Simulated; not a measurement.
The calculation used an electronic-structure code, DFT PBE, scalar-relativistic, plane waves, PAW. All cells share a 420 eV cutoff and Γ-centred k meshes spaced about 0.3 Å⁻¹ or finer (0.25 for metals, 2π included). No spin polarisation.

Relaxed structures of Ti4C3, with energies over the first row. Coordination counts C atoms around Ti (those within 1.25 times the shortest such distance or 1.15 times the sum of covalent radii, 1.27 where that leaves under three; a plus sign parts nearer from farther groups; a slash parts the counts of unlike sites).

| # | form | sites | V (Å³/atom) | coordination | ΔE (meV/atom) |
| --- | --- | --- | --- | --- | --- |
| 1 | R-3m | Ti 6c, 6c; C 6c, 3a | 11.6 | Ti 3/6 | 0 |
| 2 | Pmmm | Ti 1a, 2t, 1c; C 2s, 1e | 11.6 | Ti 4/6 | 9 |
| 3 | I4/mmm | Ti 4c, 4e; C 4d, 2a | 11.5 | Ti 4/5 | 12 |
| 4 | C2/m | Ti 4i, 4i; C 4i, 2a | 11.6 | Ti 4/5 | 38 |
| 5 | I-43d | Ti 16c; C 12a | 10.6 | Ti 3+3 | 139 |

A further structure, relaxed alike:

```xyz
7
Lattice="4.3102 0.0000 0.0000 0.0000 4.3102 0.0000 0.0000 0.0000 4.3102" Properties=species:S:1:pos:R:3 pbc="T T T"
Ti    2.1551    2.1551    2.1551
Ti    0.0000    2.1551    0.0000
Ti    0.0000    0.0000    2.1551
Ti    2.1551    0.0000    0.0000
C     2.1551    0.0000    2.1551
C     2.1551    2.1551    0.0000
C     0.0000    2.1551    2.1551
```

Task: Where does it fall in the ranking, and at what energy?

Result: It falls between rows 4 and 5, 57 meV/atom above row 1, with space group Pm-3m (No. 221) and 11.4 Å³/atom. Counting C atoms around Ti, this cell has Ti 4/6 and row 1 has Ti 3/6. Ti on a site of symmetry m-3m has 6 C at 2.16 Å; Ti on a site of symmetry 4/mmm has 4 C at 2.16 Å; around C lie 6 Ti at 2.16 Å.

For metals, differences of a few meV/atom aren't resolved. Trial moments fell under 0.15 μB along the way in R-3m, Pmmm, I4/mmm, C2/m, Pm-3m and I-43d; another start might hold them. With atoms moved at random, row 1, row 2 and row 3 came back. Row 4, row 5 and the further cell had no clear such test and can be saddle points.

Wall times, where recorded: PBE single point (6 runs, 7 to 14 atoms), 3.3 to 14 s each on one thread; PBE cell relaxation (6 runs, 7 to 14 atoms), 8.5 to 99 s each on one thread; PBE phonon run, 15 min on 3 threads. They ran on AMD EPYC 9R45 (Zen 5). Launch command of the longest: `dft run input.yaml --threads 3 --pin off --max-ram 7680MiB --backend cpu --events-out ev --progress --plain --runs-dir out`. Each time covers all that its run computed. The hosts were shared, and the program was a development build.
